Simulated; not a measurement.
# MoTe2: a single-point run

Aim: a sound single-point run of MoTe2. The structure is shown as the input types it. The cell is built on a prototype (fluorite) and needn't be the phase found in nature.

Computed with an electronic-structure code (density functional or hybrid calculation with the settings of its input, plane waves (as first typed), unless a step's input says otherwise).

6 further runs of the same task are left out: 1 for a known fault of the program, 5 that didn't finish.

## Step 1: Starting point

Symmetry: Fm-3m, No. 225, cubic system. The conventional cell has a = 6.630 Å, b = 6.630 Å, c = 6.630 Å, α = 90.00°, β = 90.00°, γ = 90.00°. Mo (site symmetry m-3m) has 8 Te at 2.87 Å as nearest neighbours. Te (site symmetry -43m) has 4 Mo at 2.87 Å as nearest neighbours.

As a file:

```cif
data_structure
_symmetry_space_group_name_H-M 'P 1'
_symmetry_Int_Tables_number 1
_cell_length_a 4.6879
_cell_length_b 4.6879
_cell_length_c 4.6879
_cell_angle_alpha 60.000
_cell_angle_beta 60.000
_cell_angle_gamma 60.000
_cell_volume 72.85
loop_
_atom_site_label
_atom_site_type_symbol
_atom_site_fract_x
_atom_site_fract_y
_atom_site_fract_z
_atom_site_occupancy
Mo1 Mo 0.00000 0.00000 0.00000 1
Te1 Te 0.25000 0.25000 0.25000 1
Te2 Te 0.75000 0.75000 0.75000 1
```

## Step 2: Running it

Input file input.yaml:

```yaml
crystal:
  lattice:
    - [0.0, 3.3148317929, 3.3148317929]
    - [3.3148317929, 0.0, 3.3148317929]
    - [3.3148317929, 3.3148317929, 0.0]
  atoms:
    - { symbol: Mo, position: [0.0, 0.0, 0.0] }
    - { symbol: Te, position: [0.25, 0.25, 0.25] }
    - { symbol: Te, position: [0.75, 0.75, 0.75] }
kpoints:
  mp_grid: { grid: [4, 4, 4] }
hamiltonian:
  xc: pbesol
scf:
  occupations: { method: fermi_dirac, width: 0.02 }
  n_extra_bands: 4
  mixing: { beta: 0.005 }
  max_iter: 60
output:
  forces: true
  stress: true
  eigenvalues: true
```

The run is started by

```bash
$ dft run input.yaml --threads 4 --pin off --max-ram 3686MiB --backend cpu --events-out ev --progress --plain --runs-dir out
```

**Question.** How will this run end, and is anything wrong with its input?

The program finished normally. Convergence says nothing about whether the input makes sense.

In the input, scf.mixing.beta is 0.005. The risk: mixing too weak. Here it converged all the same; such a setting changes the road, not the converged state.

To check: delete scf.mixing.beta (the default then holds).

Of two timed runs behind this (inputs of 3 atoms), the shorter took 0.61 s of wall time and the longer 0.67 s, on 4 threads (processor not recorded). Of these: PBEsol single point, 0.61 s. The program was a development build.
